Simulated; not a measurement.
# TaSeS: what a guessed cell relaxes into

The task: take a trial cell of TaSeS to zero force and stress.

Program: an electronic-structure code. Level of theory: DFT PBE, scalar-relativistic, plane waves, PAW. These are calculated values, not measurements.

1 further run of the same task is left out (set aside as unsound or not needed).

## (1) The starting structure

It takes space group P3m1 (No. 156, trigonal). The conventional cell has a = 3.805 Å, b = 3.805 Å, c = 17.000 Å, α = 90.00°, β = 90.00°, γ = 120.00°. Ta (site symmetry 3m) has 3 S at 2.61 Å and 3 Se at 2.71 Å as nearest neighbours. Se (site symmetry 3m) has 3 Ta at 2.71 Å as nearest neighbours. S (site symmetry 3m) is surrounded by 3 Ta at 2.61 Å.

Coordinates:

```
CELL_PARAMETERS angstrom
3.80492 0.00000 0.00000
-1.90246 3.29515 0.00000
0.00000 0.00000 17.00000
ATOMIC_POSITIONS crystal
Ta 0.00000 0.00000 0.49471
Se 0.66667 0.33333 0.58802
S 0.33333 0.66667 0.41198
```

A structure generator made this guess: Janus sheet modelled on a layer of YS2, with Ta on the Y sites. Lengths come from tabulated atomic sizes and are only a guess.

Only a and b are periodic; c spans vacuum, so the box's volume, pressure and space group aren't properties of the sheet.

## (2) The guess as it stands, on a coarse mesh

File input.yaml:

```yaml
crystal:
  lattice:
    - [3.80491656, 0.0, 0.0]
    - [-1.90245876, 3.29515452, 0.0]
    - [0.0, 0.0, 17.0]
  atoms:
    - { symbol: Ta, position: [0.0, 0.0, 0.49470588] }
    - { symbol: Se, position: [0.66666667, 0.33333333, 0.58801713] }
    - { symbol: S, position: [0.33333333, 0.66666667, 0.41198287] }
  periodic: [true, true, false]
basis:
  ecutwfc: 420
kpoints:
  mp_grid: { grid: [6, 6, 1] }
hamiltonian:
  xc: pbe
scf:
  occupations: { method: gaussian, width: 0.1 }
  lower_state_search: "off"
output:
  forces: true
  stress: true
  eigenvalues: true
```

The run is started by

```
$ dft run input.yaml --threads 1 --pin off --max-ram 2048MiB --backend cpu --events-out ev --progress --plain --runs-dir out
```

Standard output, shortened:

```text
[...]
SCF converged after 6 iterations
Free energy (F): -16305.496396 eV
[...]
E sigma→0 (E₀):  -16305.492373 eV
Entropy (-TS):   -0.008045 eV (-2.682 meV/atom)
Fermi energy:    -4.968860 eV
[...]
--- Forces (eV/Å), atoms counted from 1 ---
  atom   1  Ta    -0.00000000     0.00000000    -0.32454024
  atom   2  Se     0.00000000     0.00000000    -0.64328362
  atom   3  S     -0.00000000    -0.00000000     0.96786405
[...]
--- 2D stress c σ (N/m, compression-positive) ---
       -8.640969       0.000000       0.000000
        0.000000      -8.640969       0.000000
        0.000000       0.000000       0.000000
  P = ½ c Tr σ = -8.6410 N/m
--- Band table (eV; the first three rows and the last of 7) ---
  k-point 0: bands = ["-74.5241", "-52.7880", "-52.7880", "-52.7701", "-52.7701", "-52.7602", "-40.9270", "-40.9270", "-40.8389", "-18.9190", "-17.7831", "-10.1297", "-8.9089", "-8.9089", "-6.9619", "-6.1308", "-6.1308", "-5.2037", "-5.2037", "-4.4679", "-1.6086", "-1.6086"]
[...]
```

It took 4.4 s on 1 thread of Arm Neoverse V2, shared host; peak memory 0.46 GiB.

The probe gives largest force 0.97 eV/Å, gap on this mesh none (metal). A cheap, loose relaxation comes first.

## (3) Spin check on a coarse mesh

Edit input.yaml of step 2 so:

```diff
@@ -6,3 +6,3 @@
   atoms:
-    - { symbol: Ta, position: [0.0, 0.0, 0.49470588] }
+    - { symbol: Ta, position: [0.0, 0.0, 0.49470588], spin: 1.0 }
     - { symbol: Se, position: [0.66666667, 0.33333333, 0.58801713] }
@@ -23 +23,4 @@
   eigenvalues: true
+  populations: true
+magnetization:
+  spin_polarized: true
```

The run is started by

```
$ dft run input.yaml --threads 1 --pin off --max-ram 2048MiB --backend cpu --events-out ev --progress --plain --runs-dir out
```

Standard output, shortened:

```text
[...]
SCF converged after 18 iterations
Magnetization: 0.0000 μB (17.5000 up, 17.5000 down)
Absolute magnetization: 0.0000 μB (∫|ρ↑−ρ↓|, with the PAW one-centre terms)
Spin contamination: 0.0000 ħ² per cell (⟨S²⟩ above its minimum at these occupations)
Per-site moments (μB) at R_I (Å): [(6.6624235900617175e-6, 1.0759413689493857), (-6.550374895181446e-7, 1.117724052969144), (-4.3558661734930205e-7, 1.0759413689493857)]
Free energy (F): -16305.496396 eV
[...]
E sigma→0 (E₀):  -16305.492373 eV
Entropy (-TS):   -0.008045 eV (-2.682 meV/atom)
Fermi energy:    -4.968882 eV
[...]
--- Forces (eV/Å), atoms counted from 1 ---
  atom   1  Ta    -0.00000000     0.00000000    -0.32455849
  atom   2  Se     0.00000000     0.00000000    -0.64330992
  atom   3  S     -0.00000000    -0.00000000     0.96786841
[...]
--- 2D stress c σ (N/m, compression-positive) ---
       -8.641051       0.000000       0.000000
        0.000000      -8.641051       0.000000
        0.000000       0.000000       0.000000
  P = ½ c Tr σ = -8.6411 N/m
--- Band table (eV; the first three rows and the last of 14) ---
  k-point 0 ↑: bands = ["-74.5241", "-52.7882", "-52.7882", "-52.7702", "-52.7702", "-52.7603", "-40.9271", "-40.9271", "-40.8389", "-18.9190", "-17.7831", "-10.1297", "-8.9089", "-8.9089", "-6.9619", "-6.1308", "-6.1308", "-5.2037", "-5.2037", "-4.4680", "-1.6087", "-1.6087"]
[...]
--- Löwdin populations: 3 sites ---
  site symbol       q [e]    m [muB]
     0     Ta     12.2217     0.0000
     1     Se     16.2657    -0.0000
     2      S      6.3360    -0.0000
  spilling = 0.005045 (of n_electrons = 35.000000)
```

It took 22 s on 1 thread of Arm Neoverse V2, shared host; peak memory 0.55 GiB.

Site by site:

```tsv
atom	Löwdin electrons
Ta1	12.22
Se2	16.27
S3	6.34
```

The Löwdin counts miss 0.18 of the 35 electrons, which the atomic orbitals do not span, so they are no charges.

The same cell is solved with trial moments on Ta. The largest site moment that stays is 0.00 μB and the cell's total 0.00 μB. The workflow keeps spin only above 0.25 μB on a site, so the next run goes without spin.

## (4) Rough relaxation on the coarse mesh

Edit input.yaml of step 3 so:

```diff
@@ -6,3 +6,3 @@
   atoms:
-    - { symbol: Ta, position: [0.0, 0.0, 0.49470588], spin: 1.0 }
+    - { symbol: Ta, position: [0.0, 0.0, 0.49470588] }
     - { symbol: Se, position: [0.66666667, 0.33333333, 0.58801713] }
@@ -23,4 +23,6 @@
   eigenvalues: true
-  populations: true
-magnetization:
-  spin_polarized: true
+relax:
+  adjacent_minimum: "off"
+  f_tol: 0.04
+  max_steps: 70
+  cell: { stress_2d_tol: 0.16 }
```

The run is started by

```
$ dft run input.yaml --threads 1 --pin off --max-ram 2048MiB --backend cpu --events-out ev --progress --plain --runs-dir out
```

Standard output, shortened:

```text
Warning: crystal.periodic: the lattice vector that does not repeat stood 0.000° off the slab's normal, 17.000 Å along it as the deck builds it. The run solves the slab on a vector along the normal, 29.785 Å long, with every atom where it was (on the deck's vector they left 14.01 Å outside [...]
Warning: the atoms were moved onto the symmetric positions of the space group found under crystal.symmetry.tolerance 1.0e-5 (fractional; no operation is sought that the atoms, as they stand in a round, miss by more than twice it, and no atom is moved by as much as it), and the run uses [...]
Warning: RAYON_NUM_THREADS=1 ignored (pool sized by the plan → 1); use --threads N
[...]
Pseudopotentials: kind: paw
Pseudopotential: Ta, paw, valence charge 13, recommended cutoff 420 eV (normal), Ta.paw
Pseudopotential: Se, paw, valence charge 16, recommended cutoff 420 eV (normal), Se.paw
Pseudopotential: S, paw, valence charge 6, recommended cutoff 420 eV (normal), S.paw
Functional definition: PBE
[...]
Crystal: 3 atoms, lattice volume = 373.440 Å³
[...]
E sigma→0 (E₀):  -16306.087483 eV
Entropy (-TS):   -0.014665 eV (-4.888 meV/atom)
Fermi energy:    -4.699824 eV
[...]
--- Forces (eV/Å), atoms counted from 1 ---
  atom   1  Ta     0.00000000     0.00000000     0.00078579
  atom   2  Se     0.00000000    -0.00000000    -0.00839032
  atom   3  S      0.00000000     0.00000000     0.00760271
[...]
--- 2D stress c σ (N/m, compression-positive) ---
       -0.048693       0.000000       0.000000
       -0.000000      -0.048693      -0.000000
        0.000000      -0.000000      -0.000000
  P = ½ c Tr σ = -0.0487 N/m
--- Band table (eV; the first three rows and the last of 7) ---
[... band rows left out ...]
[...]
--- Relaxed structure (5 steps of the walk, 5 accepted, 1 SCFs on fresh bases) ---
  F+E_penalty+E_count = -16306.09481589 eV   max|allowed force component| = 8.390e-3 eV/Å   (the final SCF, on the basis selected at the relaxed cell)
  cell:  # Å, volume = 309.9332 Å³
    - [3.4663207698672327, 2.524667643834722e-7, 6.469888357145781e-81]
    - [-1.733160603576248, 3.001921718137275, -4.318783974596294e-81]
    - [5.0646758578877555e-80, -9.79691095521841e-81, 29.78516484]
  atoms:
    - { symbol: Ta, position: [7.825002409305174e-20, 7.825002409305144e-20, 0.2820852171092153] }
    - { symbol: Se, position: [0.6666666666666667, 0.33333333333333337, 0.33827139714623883] }
    - { symbol: S, position: [0.33333333333333337, 0.666666666666667, 0.23275264656272437] }
```

Run time: 34 s. Hardware: 1 thread of Arm Neoverse V2, shared host; peak memory 0.5 GiB.

The steps of the relaxation:

```tsv
step	energy from step 1 (eV/cell)	largest force component (eV/Å)	area (Å²)
1	0.0000	0.9679	12.538
2	-0.3491	1.4641	11.338
3	-0.5922	0.4162	10.332
4	-0.5971	0.2322	10.426
5	-0.5993	0.0088	10.406
6	-0.5984	0.0084	10.406
```

Step 1 is the start. The plane-wave basis is chosen anew at step 6, where the geometry repeats and the energy can jump. The program itself set the box along c to 29.8 Å, to cut off the images.

```tsv
	before	after
a (Å)	3.805	3.466
b (Å)	3.805	3.466
γ (°)	120.0	120.0
area (Å²/atom)	4.18	3.47
thickness between outermost nuclei (Å)	2.99	3.14
shortest distance (Å)	2.608	2.483
layer group	p3m1 (No. 69)	p3m1 (No. 69)
```

## (5) Spin check on a coarse mesh

File input.yaml:

```yaml
crystal:
  lattice:
    - [3.4663207699, 2.525e-07, 0.0]
    - [-1.7331606036, 3.0019217181, 0.0]
    - [0.0, 0.0, 29.78516484]
  atoms:
    - { symbol: Ta, position: [0.0, 0.0, 0.2820852171], spin: 1.0 }
    - { symbol: Se, position: [0.6666666667, 0.3333333333, 0.3382713971] }
    - { symbol: S, position: [0.3333333333, 0.6666666667, 0.2327526466] }
  periodic: [true, true, false]
basis:
  ecutwfc: 420
kpoints:
  mp_grid: { grid: [6, 6, 1] }
hamiltonian:
  xc: pbe
scf:
  occupations: { method: gaussian, width: 0.1 }
  lower_state_search: "off"
output:
  forces: true
  stress: true
  eigenvalues: true
  populations: true
magnetization:
  spin_polarized: true
```

The run is started by

```
$ dft run input.yaml --threads 1 --pin off --max-ram 2048MiB --backend cpu --events-out ev --progress --plain --runs-dir out
```

Standard output, shortened:

```text
[...]
SCF converged after 21 iterations
Magnetization: -0.0000 μB (17.5000 up, 17.5000 down)
Absolute magnetization: 0.0000 μB (∫|ρ↑−ρ↓|, with the PAW one-centre terms)
Spin contamination: 0.0000 ħ² per cell (⟨S²⟩ above its minimum at these occupations)
Per-site moments (μB) at R_I (Å): [(-2.1615126591899675e-5, 1.0241470761207077), (-1.2472747778475846e-7, 1.0761252838508664), (-1.408863495394248e-6, 1.0241470761207077)]
Free energy (F): -16306.094816 eV
[...]
E sigma→0 (E₀):  -16306.087483 eV
Entropy (-TS):   -0.014665 eV (-4.888 meV/atom)
Fermi energy:    -4.699826 eV
[...]
--- Forces (eV/Å), atoms counted from 1 ---
  atom   1  Ta     0.00000000     0.00000000     0.00078750
  atom   2  Se    -0.00000000     0.00000000    -0.00839471
  atom   3  S     -0.00000000    -0.00000000     0.00761119
[...]
--- 2D stress c σ (N/m, compression-positive) ---
       -0.048712       0.000000       0.000000
       -0.000000      -0.048712      -0.000000
        0.000000       0.000000       0.000000
  P = ½ c Tr σ = -0.0487 N/m
--- Band table (eV; the first three rows and the last of 14) ---
  k-point 0 ↑: bands = ["-73.6915", "-52.6240", "-52.6240", "-52.6123", "-52.6123", "-52.6047", "-40.1466", "-40.1466", "-40.1163", "-19.4343", "-18.1399", "-10.8243", "-8.5119", "-8.5119", "-7.3463", "-5.2711", "-5.2711", "-4.7229", "-4.7229", "-4.3878", "-0.9375", "-0.8732"]
[...]
--- Löwdin populations: 3 sites ---
  site symbol       q [e]    m [muB]
     0     Ta     12.4127    -0.0000
     1     Se     16.1747    -0.0000
     2      S      6.2236    -0.0000
  spilling = 0.005401 (of n_electrons = 35.000000)
```

It took 20 s on 1 thread of Arm Neoverse V2, shared host; peak memory 0.48 GiB.

Per atom:

```tsv
atom	Löwdin electrons
Ta1	12.41
Se2	16.17
S3	6.22
```

The Löwdin counts miss 0.19 of the 35 electrons, which the atomic orbitals do not span, so they are no charges.

The same cell is solved with trial moments on Ta. The largest site moment that stays is 0.00 μB and the cell's total 0.00 μB. The workflow keeps spin only above 0.25 μB on a site, so the next run goes without spin.

(Continued in part 2 of 2.)
